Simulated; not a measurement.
The computed numbers are results of PBE, scalar-relativistic (no spin polarisation) in a plane-wave PAW code at 420 eV, 8×8×8 k-mesh, Gaussian smearing of 0.05 eV; PAW files: the program's generated set soft_2.

A compound BaX has these computed properties.

```yaml
Space_group: Pm-3m (No. 221)
Conventional_cell: a = 4.206 Å, b = 4.206 Å, c = 4.206 Å, α = 90.00°, β = 90.00°, γ = 90.00°
Volume: 37.21 Å³/atom
Band_gap: zero (metallic)
Density_of_states_at_the_Fermi_level: 0.70 states/(eV·atom)
Bader_charges: Ba 1.07; X -1.07 e
Formation_energy_from_the_elements_0_K_uncorrected: -0.54 eV/atom
Bulk_modulus_Birch–Murnaghan: 23 GPa
Pressure_derivative_B0′: 4.7
```

Sites: Ba on 1a, X on 1b.

Which element is X?
A. Hg
B. Pb
C. Pt
D. Tl

A. X is Hg, so the compound is BaHg.

The structure was built from a prototype; whether the compound forms in it isn't claimed.

Spin–orbit coupling, which matters for such heavy elements, is left out.

Timing: 8 of the runs behind this (PBE single point; inputs of 2 atoms) needed 1.2 to 9.4 s of wall time each (median 1.3 s), on 2 threads of Arm Neoverse V2. The hosts were shared, so the times are rough. The program was a development build.
